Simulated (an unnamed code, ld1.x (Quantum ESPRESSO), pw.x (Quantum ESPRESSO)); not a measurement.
pw.x on sc Pb: one setting changed

Potential: norm-conserving Troullier–Martins (Kleinman–Bylander form), ld1.x (Quantum ESPRESSO) 7.5, PBE; core [Xe] 4f14, reference 5d10 6s2 6p1; waves: 6s (bound): rc 1.75 bohr; 6p (bound): rc 1.90 bohr; 5d (bound): rc 1.90 bohr; local part: all-electron potential smoothed inside 1.75 bohr (lloc = -2); core correction: Bessel-smoothed model core inside 1.40 bohr.

The reference run (k-mesh 10³, cutoffs 110/440 Ry, Fermi–Dirac 0.01 Ry, mixing_beta 0.4, conv_thr 1e-9, no spin) gives -0.51 GPa at 34.553 Å³/atom, where all-electron LAPW gives -0.11 GPa. This run, with its own iteration cap, changes input_dft to sla+noc, a wrong or extreme entry chosen on purpose.

```
&control
  calculation='scf', prefix='x', pseudo_dir='./', outdir='./tmp', tstress=.true., disk_io='none'
/
&system
  ibrav=0, nat=1, ntyp=1, ecutwfc=110, ecutrho=440, nbnd=15,
  occupations='smearing', smearing='fd', degauss=0.01, input_dft='sla+noc'
/
&electrons
  conv_thr=1e-09, mixing_beta=0.4, electron_maxstep=70
/
ATOMIC_SPECIES
Pb 1.0 Pb.UPF
CELL_PARAMETERS angstrom
  3.25708121 0.00000000 0.00000000
  0.00000000 3.25708121 0.00000000
  0.00000000 0.00000000 3.25708121
ATOMIC_POSITIONS crystal
Pb 0.0000 0.0000 0.0000
K_POINTS automatic
10 10 10 0 0 0
```

```bash
pw.x < Pb.scf.in > Pb.scf.out
```

How does the run end?

It converges in 9 iterations; the free energy moves by +55.33 eV/atom and the pressure by -0.84 GPa. The functional is no longer that of the file, so the result is not meaningful.

```
Exchange-correlation= SLA+NOC
     Message from routine setup:
     using ibrav=0 with symmetry is DISCOURAGED, use correct ibrav instead
     lattice parameter (alat)  =       6.1550  a.u.
     unit-cell volume          =     233.1752 (a.u.)^3
     number of electrons       =        14.00
     number of Kohn-Sham states=           15
     kinetic-energy cutoff     =     110.0000  Ry
     charge density cutoff     =     440.0000  Ry
     scf convergence threshold =      1.0E-09
     Exchange-correlation= SLA+NOC
     number of k points=    56  Fermi-Dirac smearing, width (Ry)=  0.0100
     iteration #  1     ecut=   110.00 Ry     beta= 0.40
     total energy              =    -141.07818675 Ry
     estimated scf accuracy    <       1.12155868 Ry
     iteration #  2     ecut=   110.00 Ry     beta= 0.40
     total energy              =    -141.21879936 Ry
     estimated scf accuracy    <       0.04625057 Ry
     iteration #  3     ecut=   110.00 Ry     beta= 0.40
     total energy              =    -141.22948783 Ry
     estimated scf accuracy    <       0.00176723 Ry
     iteration #  4     ecut=   110.00 Ry     beta= 0.40
     total energy              =    -141.22967006 Ry
     estimated scf accuracy    <       0.00003369 Ry
     iteration #  5     ecut=   110.00 Ry     beta= 0.40
     total energy              =    -141.22967392 Ry
     estimated scf accuracy    <       0.00000299 Ry
     iteration #  6     ecut=   110.00 Ry     beta= 0.40
     total energy              =    -141.22967398 Ry
     estimated scf accuracy    <       0.00000012 Ry
     iteration #  7     ecut=   110.00 Ry     beta= 0.40
     total energy              =    -141.22967399 Ry
     estimated scf accuracy    <          6.7E-09 Ry
     iteration #  8     ecut=   110.00 Ry     beta= 0.40
     total energy              =    -141.22967399 Ry
     estimated scf accuracy    <          1.4E-09 Ry
     iteration #  9     ecut=   110.00 Ry     beta= 0.40
     the Fermi energy is    10.2187 ev
!    total energy              =    -141.22967399 Ry
     estimated scf accuracy    <          1.2E-10 Ry
     smearing contrib. (-TS)   =      -0.00280101 Ry
     The total energy is F=E-TS. E is the sum of the following terms:
     one-electron contribution =     -40.16186996 Ry
     hartree contribution      =      29.19059193 Ry
     xc contribution           =     -39.90448557 Ry
     ewald contribution        =     -90.35110938 Ry
     convergence has been achieved in   9 iterations
          total   stress  (Ry/bohr**3)                   (kbar)     P=      -13.56
     Message from routine punch:
     Nothing written, as per user request (disk_io='none')
```

The run took about 93 s on one core of a shared host (Neoverse-N1, 64 threads, 498 GiB, load 33).
